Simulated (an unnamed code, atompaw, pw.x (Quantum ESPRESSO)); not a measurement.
# pw.x on sc W: one setting changed

Potential: PAW, atompaw 4.2.0.5, PBE; core [Kr] 4d10 4f14 5s2, reference 5p6 5d4.5 6s1.5 6p0; waves: 6s (bound): rc 2.30 bohr; 6s channel at 5 Ry: rc 2.60 bohr; 5p (bound): rc 1.95 bohr; 6p (bound, empty): rc 2.00 bohr; 5d (bound): rc 2.60 bohr; 5d channel at 2.65 Ry: rc 2.60 bohr; local part: bessel scheme, radius 1.90 bohr; core correction: smooth core density matched at 2.05 bohr; augmentation: besselshape compensation charge, radius 2.20 bohr; PAW radius 2.60 bohr; waves and projectors: custom rrkj vanderbiltortho.

The reference run (k-mesh 12³, cutoffs 50/500 Ry, Fermi–Dirac 0.01 Ry, mixing_beta 0.4, conv_thr 1e-9, no spin) gives -0.30 GPa at 18.539 Å³/atom, where all-electron LAPW gives -2.09 GPa. This run, with its own iteration cap, changes degauss to 0, a wrong or extreme entry chosen on purpose.

```
&control
  calculation='scf', prefix='x', pseudo_dir='./', outdir='./tmp', tstress=.true., disk_io='none'
/
&system
  ibrav=0, nat=1, ntyp=1, ecutwfc=50, ecutrho=500, nbnd=14,
  occupations='smearing', smearing='fd', degauss=0
/
&electrons
  conv_thr=1e-09, mixing_beta=0.4, electron_maxstep=70
/
ATOMIC_SPECIES
W 1.0 W.UPF
CELL_PARAMETERS angstrom
  2.64664343 0.00000000 0.00000000
  0.00000000 2.64664343 0.00000000
  0.00000000 0.00000000 2.64664343
ATOMIC_POSITIONS crystal
W 0.0000 0.0000 0.0000
K_POINTS automatic
12 12 12 0 0 0
```

```bash
pw.x < W.scf.in > W.scf.out
```

Q: How does the run end?

A: It stops with "set_occupations: smearing requires a value for gaussian broadening (degauss)".

```
Error in routine  set_occupations (1):
      smearing requires a value for gaussian broadening (degauss)
```

The run took about 0.6 s on one core of a shared host (Intel(R) Xeon(R) 6975P-C, 192 threads, 756 GiB, load 156).

Quantum ESPRESSO was version 7.5.
